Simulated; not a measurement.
Method: DFT PBE, scalar-relativistic, plane waves, PAW. Settings: cutoff 420 eV, Γ-centred meshes spaced at most about 0.3 Å⁻¹, and about 0.25 Å⁻¹ or finer for metals (2π included), Gaussian smearing. Spin is collinear.

Each guess is relaxed in cell and atoms at zero pressure, on a coarse mesh first where it starts far from rest and then on a converged one. The steps can't lower the symmetry of the start, but it can rise. Energies are static (0 K, no zero-point motion).

Two unrelaxed guesses for ZrNbSe₃:

A.

```yaml
crystal:
  lattice:
    - [4.63198, 0.00000, 0.00000]
    - [0.00000, 4.63198, 0.00000]
    - [0.00000, 0.00000, 4.63198]
  atoms:
    - { symbol: Zr, position: [0.50000, 0.50000, 0.50000] }
    - { symbol: Nb, position: [0.00000, 0.00000, 0.00000] }
    - { symbol: Se, position: [0.50000, 0.50000, 0.00000] }
    - { symbol: Se, position: [0.00000, 0.50000, 0.50000] }
    - { symbol: Se, position: [0.50000, 0.00000, 0.50000] }
```

B.

```yaml
crystal:
  lattice:
    - [4.68425, 0.00000, 0.00000]
    - [0.00000, 4.68425, 0.00000]
    - [0.00000, 0.00000, 4.68425]
  atoms:
    - { symbol: Zr, position: [0.50000, 0.50000, 0.50000] }
    - { symbol: Nb, position: [0.00000, 0.00000, 0.00000] }
    - { symbol: Se, position: [0.50000, 0.00000, 0.00000] }
    - { symbol: Se, position: [0.00000, 0.00000, 0.50000] }
    - { symbol: Se, position: [0.00000, 0.50000, 0.00000] }
```

Question: Do they relax into the same structure? If not, which is lower?

Answer: No. B ends lower, by 120 meV/atom. A: Pm-3m at 19.9 Å³/atom → Pm-3m (cubic perovskite type) at 27.2 Å³/atom; B: Pm-3m at 20.6 Å³/atom → Pm-3m (cubic perovskite type) at 24.8 Å³/atom. Counting Se atoms around Nb and Zr (those within 1.25 times the shortest such distance or 1.15 times the sum of covalent radii, 1.27 where that leaves under three; the shortest distance is added where it exceeds 1.18 times the sum of covalent radii), the end of A has Zr 6, Nb 12 from 3.6 Å and the end of B has Zr 12 from 3.5 Å, Nb 6. End of A. Conventional cell: a = 5.143 Å. Around Zr lie 6 Se at 2.57 Å; Nb is surrounded by 12 Se at 3.64 Å; Se is surrounded by 2 Zr at 2.57 Å, 4 Nb at 3.64 Å and 8 Se at 3.64 Å. End of B. Conventional cell: a = 4.989 Å. Zr is surrounded by 12 Se at 3.53 Å; around Nb lie 6 Se at 2.49 Å; Se has 2 Nb at 2.49 Å, 4 Zr at 3.53 Å and 8 Se at 3.53 Å.

Ends held by symmetry can be saddle points. Neither end is the lowest form computed: that has space group P-6m2 (No. 187) and lies 0.63 eV/atom below the better end. The magnetic state reached may not be the lowest. Some candidate types were left out of the draw beforehand, so a known form may be missing.
